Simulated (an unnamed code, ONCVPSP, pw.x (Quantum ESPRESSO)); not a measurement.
# palladium: does the ONCV potential hold in the solid?

palladium, optimised norm-conserving Vanderbilt (ONCV), made with ONCVPSP 4.0.1 (PBE, scalar-relativistic). Core [Ar] 3d10, reference 4s2 4p6 4d10. Waves: 4s: rc 1.60 bohr, ncon 4, nbas 7, qcut 5.9 1/bohr, local; 4p: rc 1.70 bohr, ncon 3, nbas 6, qcut 6.5 1/bohr, 2 projectors, debl 3.1 Ha; 4d: rc 1.70 bohr, ncon 4, nbas 9, qcut 11.3 1/bohr, 2 projectors, debl 2.1 Ha. Local part: the s channel. Core correction: none.

Crystal test: bcc Pd in pw.x 7.5, no spin, 15³ k-points, Fermi–Dirac smearing 0.01 Ry, cutoffs 95/380 Ry. The reference is all-electron LAPW (unnamed code) with the same functional, mesh and smearing; V0 and B0 come from Birch–Murnaghan fits to the pressures at five volumes. Errors are pseudo minus all-electron; Δ is the rms difference of the E(V) curves that follow from these fits, minima aligned, over ±6 % about the mean V0. Mesh and smearing are coarse, so the numbers serve the comparison and aren't converged zero-temperature values; the lattice is a test structure that the element need not adopt.

All-electron: a0 = 3.140 Å (V0 = 15.49 Å³/atom), B0 = 161.1 GPa.

Problem. How far does the potential miss the all-electron equation of state?

Solution. mean pressure error (GPa): -18.90. The pressure does not cross zero within the volumes sampled, so no fit is given. This is a poor potential for the solid. Atomic configuration tests: 1 of 4 tests not solved or not reliable.

| V (Å³/atom) | P all-electron (GPa) | P pseudo (GPa) |
| --- | --- | --- |
| 14.737 | 9.15 | -12.30 |
| 15.125 | 4.05 | -16.01 |
| 15.513 | -0.29 | -19.07 |
| 15.901 | -3.96 | -21.59 |
| 16.289 | -7.08 | -23.64 |

Problem. At the middle volume, how do free energy and pressure move when the wave cutoff is lowered (ecutrho kept at four times it)?

Solution.

```json
{"cutoff (Ry)": "43", "shift of F (meV/atom)": "+3946.9", "shift of P (GPa)": "-146.20"}
{"cutoff (Ry)": "57", "shift of F (meV/atom)": "+619.4", "shift of P (GPa)": "-34.37"}
{"cutoff (Ry)": "76", "shift of F (meV/atom)": "+37.3", "shift of P (GPa)": "-2.80"}
```

The 8 pw.x runs together took about 2.4 min on one core of a shared server CPU.
